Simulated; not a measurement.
# A decomposition energy, worked out: BaLiF3

The calculation used DFT PBE, scalar-relativistic, plane waves, PAW. Settings: cutoff 420 eV, Γ-centred meshes spaced at most about 0.3 Å⁻¹ (2π included), Gaussian smearing. No spin polarisation.

The zero of energy is the elements' standard structures at the same level (F₂ as a molecule); no fitted shifts are applied.

Temperature and zero-point effects are left out.

A trial structure of BaLiF3 (reached from: a relaxed cell, shaken at random and relaxed again; relaxed: space group Pm-3m (No. 221), a = 4.036 Å) has a formation energy of -3.489 eV/atom. At its composition the lowest mixture among the elements and 5 reference phases computed alike (others may be missing) consists of these:

```
       phase             source  ΔE_f (eV/atom)
BaF2 (Fm-3m)  Materials Project          -3.894
LiF (P6_3mc)  Materials Project          -2.953
```

Question: Write the balanced decomposition and find its energy per atom, per formula unit and per mole of formula units.

Answer: Balancing Ba, Li and F gives BaLiF3 → BaF2 + LiF. The left side holds 5 atoms, and the products take 3/5 (BaF2) and 2/5 (LiF) of them. The mixture therefore lies at 3/5 × (-3.894) + 2/5 × (-2.953) = -3.518 eV/atom. The reaction energy is -3.518 − (-3.489) = -0.029 eV/atom. Times 5 atoms that is -0.145 eV per BaLiF3, and times 96.485 it is -14 kJ per mole of BaLiF3. Decomposition is downhill, so the trial structure is unstable against this mixture. A margin this small is within the errors of the functional.
